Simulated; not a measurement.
# CdF (P1): convergence with ecutrho ratio

Aim: find how far ecutrho ratio must go before the results for CdF settle, at LDA. This setting moves, with any that are tied to it; all else stays.

Program: an electronic-structure code. These are calculated values, not measurements. Logs are shortened: lines on timing, memory, paths and dates and some standing lists are left out, and cuts for length are marked.

## 1. The cell of the first run

The typed cell holds 2 atoms: a = 3.580 Å, b = 3.580 Å, c = 3.580 Å, α = 60.00°, β = 60.00°, γ = 60.00°.

The cell was built by a generator and needn't be a form met in nature.

The cell isn't the ideal one: atoms moved at random, drawn with an rms of 0.05 Å.

## 2. With ecutrho ratio 4

Input file input.yaml:

```yaml
crystal:
  lattice:
    - [0.0, 2.53120124, 2.53120124]
    - [2.53120124, 0.0, 2.53120124]
    - [2.53120124, 2.53120124, 0.0]
  atoms:
    - { symbol: Cd, position: [0.000272, 0.001081, 0.000943] }
    - { symbol: F, position: [0.490851, 0.49756, 0.51831] }
hamiltonian:
  xc: lda
  pseudopotentials: { kind: paw }
kpoints:
  mp_grid: { grid: [7, 7, 7] }
scf:
  occupations: { method: methfessel_paxton, width: 0.1 }
output:
  forces: true
  stress: true
  eigenvalues: true
basis:
  ecutrho_ratio: 4
```

Potentials or basis: built-in PAW.

Run with:

```sh
$ dft run input.yaml --threads 2 --pin off --max-ram 5632MiB --backend cpu --events-out ev --progress --plain --runs-dir out
```

Output:

```text
Warning: RAYON_NUM_THREADS=2 ignored (pool sized by the plan → 2); use --threads N
Engine: dft, aarch64-unknown-linux-gnu
Pseudopotentials: kind: paw
Pseudopotential: Cd, paw, valence charge 20, recommended cutoff 420 eV (normal), Cd.paw
Pseudopotential: F, paw, valence charge 7, recommended cutoff 420 eV (normal), F.paw
Functional definition: SPW92
  exchange = slater_x
  correlation = pw_c
Crystal: 2 atoms, lattice volume = 32.435 Å³
Basis set: ecut = 420 eV, 609 PW (Γ)
Bands: 18, of which v1, the nominal top of the filled ones, is band 14 counted from 1 (13 counted from 0)
Symmetry: 1 space group operations
Space group: P1 (ITA 1), of the structure as read, at distance tolerance 3.2e-5 Å
k-points: 172 of 343 (time reversal used)
Non-local potential: Cd, projectors of the file, l = 0: 3, l = 1: 2, l = 2: 2, l = 3: 1
Non-local potential: F, projectors of the file, l = 0: 2, l = 1: 2, l = 2: 1
PAW form: soft (Blöchl's): semilocal exchange-correlation on the pseudo side does not see the compensation charge
PAW frozen core: Cd, regenerated for the run's functional, and the local potential with it (the file was generated under x = pbe(κ = 0.804, μ = 0.2195149727645171), c = pbe(β = 0.06672455060314922))
PAW frozen core: F, regenerated for the run's functional, and the local potential with it (the file was generated under x = pbe(κ = 0.804, μ = 0.2195149727645171), c = pbe(β = 0.06672455060314922))
PAW one-centre angular grid: Cd, 590 points (default); XC on 64 Gauss nodes
PAW one-centre angular grid: F, 110 points (default); XC on 64 Gauss nodes
Initial density: superposition of atomic densities (neutral atoms: chi_scale 0, normalization atom), corrected by the library's trained network
Initial wavefunctions: pseudopotential atomic-orbital guess
Functional: x = slater, c = lda
SCF iter   1: F=—  HF=-8911.246703 eV  |F-HF|=—  |Δ(HF+E_count)|=         —  Δρ=1.95e-2  dr2=9.06e-2  ethr=1.77e-3  ⟨swp⟩=5.5  Hψ=13802  notcnv=0
preconditioner: auto → none  [insulator: Δε(μ)=0.409 eV  Ē_g=15.833 eV  σ=0.100 eV  W_gap=0.56  n_scr=14 (ndim 8)  ℏωp=28.4 eV  f_vac=0.002  D(μ)=0.47/eV (n_scr^D=0)  ε∞_Penn≈4.2]
SCF iter   2: F=—  HF=-8911.223285 eV  |F-HF|=—  |Δ(HF+E_count)|=   2.34e-2  S|Δr|=    0.00e0  Δρ=5.05e-3  dr2=8.08e-3  ethr=3.36e-4  ⟨swp⟩=2.8  Hψ=6655  notcnv=0  defer=66
SCF iter   3: F=—  HF=-8911.221212 eV  |F-HF|=—  |Δ(HF+E_count)|=   2.07e-3  S|Δr|=    0.00e0  Δρ=1.67e-3  dr2=7.56e-4  ethr=2.99e-5  ⟨swp⟩=2.3  Hψ=4411  notcnv=0  defer=66
SCF iter   4: F=—  HF=-8911.220959 eV  |F-HF|=—  |Δ(HF+E_count)|=   2.53e-4  S|Δr|=    0.00e0  Δρ=4.80e-4  dr2=4.76e-5  ethr=2.80e-6  ⟨swp⟩=2.3  Hψ=4423  notcnv=0  defer=66
SCF iter   5: F=—  HF=-8911.220942 eV  |F-HF|=—  |Δ(HF+E_count)|=   1.70e-5  S|Δr|=    0.00e0  Δρ=2.71e-5  dr2=7.97e-8  ethr=3.70e-10  ⟨swp⟩=5.9  Hψ=15592  notcnv=0
SCF iter   6: F=-8911.220942 eV  HF=-8911.220942 eV  |F-HF|=2.80e-10  |Δ(HF+E_count)|=   2.59e-8  S|Δr|=    0.00e0  Δρ=2.97e-6  dr2=1.37e-9  ethr=2.95e-10  ⟨swp⟩=2.0  Hψ=9127  notcnv=0
SCF 1 converged in 6 iterations: F = -8911.220942 eV  dr2 = 1.37e-9
SCF converged after 6 iterations
Stability not checked: this state was not tested for a lower state beside it, because cold or Methfessel-Paxton smearing, or corrected tetrahedra, fill the levels in a way that the test cannot read (fill_not_monotonic; see scf.lower_state_search)
Free energy (F): -8911.220942 eV
Harris-Foulkes:  -8911.220942 eV  (|F-HF|=2.80e-10)
Internal energy: -8911.220245 eV  (E = F + TS)
E sigma→0 (E₀):  -8911.220768 eV
Entropy (-TS):   -0.000697 eV (-0.349 meV/atom)
Fermi energy:    10.754891 eV
--- Per-component energies (eV) ---
  E_band       = -468.848414
  E_kinetic    = 709.534805
  E_local      = -3614.363079  (includes V_loc(G=0)·N_el)
  E_nonlocal   = 117.153206
  E_hartree    = 1625.009236
  E_xc         = -252.225434
  E_vxc        = -320.662929  (∫ρ·V_xc dr)
  E_paw        = -4135.833900  (= ΣΔE_a)
  E_vpaw       = -610.532321  (= ΣTr[D̂ρ^β])
  E_aug_tail   = 0.001984  (compensation charges beyond the density's cutoff)
  E_ewald      = -3361.376884
  E_core_change = 0.879821  (= ΣΔE_core)
  E_smearing   = -0.000697  (= −TS)
  E_closure    = -0.000000  (closes the sum)
  Σ components = -8911.220942   (vs F -8911.220942, Δ=0.00e0)
--- Forces (eV/Å), atoms counted from 1 ---
  atom   1  Cd     0.00121286     0.00050306    -0.00107393
  atom   2  F     -0.00125756    -0.00052767     0.00111637
  max |Σ_I F_I| component: 4.47e-5 eV/Å
--- Stress (GPa, compression-positive) ---
       -3.833033      -0.000294       0.000506
       -0.000294      -3.872760       0.000262
        0.000506       0.000262      -3.840530
  P = ⅓ Tr σ = -3.8488 GPa (-38.488 kbar)
--- Band table (eV; the first three rows and the last of 172) ---
  k-point 0: bands = ["-91.7632", "-52.9118", "-52.9115", "-52.9113", "-13.2330", "1.9641", "1.9658", "1.9667", "2.1410", "2.1435", "5.1270", "5.1276", "5.1281", "6.1264", "22.3036", "22.9197", "22.9448", "22.9626"]
  k-point 1: bands = ["-91.7632", "-52.9128", "-52.9117", "-52.9115", "-13.2033", "1.9094", "1.9517", "1.9518", "2.0780", "2.0801", "4.4454", "5.2925", "5.2929", "7.1898", "19.3549", "21.5474", "21.5520", "22.6161"]
  k-point 2: bands = ["-91.7631", "-52.9151", "-52.9121", "-52.9119", "-13.1360", "1.6947", "1.7229", "1.7254", "2.1728", "2.1734", "3.9782", "5.6315", "5.6320", "8.8453", "15.9033", "19.9493", "19.9519", "22.9354"]
  k-point 171: bands = ["-91.7630", "-52.9166", "-52.9131", "-52.9126", "-13.0718", "1.5128", "1.5922", "1.6494", "2.2632", "2.2764", "3.9655", "5.4779", "5.8316", "11.7907", "12.4957", "17.3782", "18.8759", "24.3159"]
```

Wall time 3.1 s (2 threads of Arm Neoverse V2, shared host); peak memory 0.36 GiB.

What came out:

- Free energy: -8911.2209 eV
- Pressure: -3.8 GPa
- Band gap on the k mesh: none (metal or under the smearing width)

## 3. With ecutrho ratio 5

Changes to input.yaml since step 2:

```diff
@@ -20,2 +20,2 @@
 basis:
-  ecutrho_ratio: 4
+  ecutrho_ratio: 5
```

Potentials or basis: built-in PAW.

Run with:

```sh
$ dft run input.yaml --threads 2 --pin off --max-ram 5632MiB --backend cpu --events-out ev --progress --plain --runs-dir out
```

It took 3.2 s on 2 threads of Arm Neoverse V2, shared host; peak memory 0.37 GiB.

What came out:

| Quantity | Value |
| --- | --- |
| Free energy | -8911.2209 eV |
| Pressure | -3.8 GPa |
| Band gap on the k mesh | none (metal or under the smearing width) |

## 4. With ecutrho ratio 6

Changes to input.yaml since step 3:

```diff
@@ -20,2 +20,2 @@
 basis:
-  ecutrho_ratio: 5
+  ecutrho_ratio: 6
```

Run with:

```sh
$ dft run input.yaml --threads 2 --pin off --max-ram 5632MiB --backend cpu --events-out ev --progress --plain --runs-dir out
```

Run time: 3.2 s. Hardware: 2 threads of Arm Neoverse V2, shared host; peak memory 0.37 GiB.

What came out:

- Free energy: -8911.2209 eV
- Pressure: -3.8 GPa
- Band gap on the k mesh: none (metal or under the smearing width)

## 5. With ecutrho ratio 8

Changes to input.yaml since step 4:

```diff
@@ -20,2 +20,2 @@
 basis:
-  ecutrho_ratio: 6
+  ecutrho_ratio: 8
```

Run with:

```sh
$ dft run input.yaml --threads 2 --pin off --max-ram 5632MiB --backend cpu --events-out ev --progress --plain --runs-dir out
```

Run time: 3.2 s. Hardware: 2 threads of Arm Neoverse V2, shared host; peak memory 0.38 GiB.

Results (log left out):

```
Free energy            : -8911.2209 eV
Pressure               : -3.8 GPa
Band gap on the k mesh : none (metal or under the smearing width)
```

## 6. With ecutrho ratio 10

Changes to input.yaml since step 5:

```diff
@@ -20,2 +20,2 @@
 basis:
-  ecutrho_ratio: 8
+  ecutrho_ratio: 10
```

Potentials or basis: built-in PAW.

Run with:

```sh
$ dft run input.yaml --threads 2 --pin off --max-ram 5632MiB --backend cpu --events-out ev --progress --plain --runs-dir out
```

Wall time 3.2 s (2 threads of Arm Neoverse V2, shared host); peak memory 0.39 GiB.

It converged, with:

* Free energy: -8911.2209 eV
* Pressure: -3.8 GPa
* Band gap on the k mesh: none (metal or under the smearing width)

## 7. With ecutrho ratio 12

Changes to input.yaml since step 6:

```diff
@@ -20,2 +20,2 @@
 basis:
-  ecutrho_ratio: 10
+  ecutrho_ratio: 12
```

Run with:

```sh
$ dft run input.yaml --threads 2 --pin off --max-ram 5632MiB --backend cpu --events-out ev --progress --plain --runs-dir out
```

It took 3.2 s on 2 threads of Arm Neoverse V2, shared host; peak memory 0.4 GiB.

Results (log left out):

```yaml
Free_energy: -8911.2209 eV
Pressure: -3.8 GPa
Band_gap_on_the_k_mesh: none (metal or under the smearing width)
```

## 8. The series at a glance

```csv
ecutrho ratio,"energy less the tightest run, at zero smearing (meV/atom)",SCF cycles,CPU time (s),peak memory (GiB)
4,0.00,6,6,0.36
5,0.00,6,6.1,0.37
6,0.00,6,6.2,0.37
8,0.00,6,6.2,0.38
10,0.00,6,6.2,0.39
12,0.00,6,6.2,0.4
```

Against the tightest run, the energy stays within 1 meV/atom from 4 on. The tightest run that finished is the yardstick and may itself not be fully converged.

Caveats: an odd number of electrons without spin polarisation forces a metal; a magnetic or distorted state may lie lower; the PAW data sets come from PBE, with cores solved anew for the run's functional, which leaves a small shift of forces and pressure.
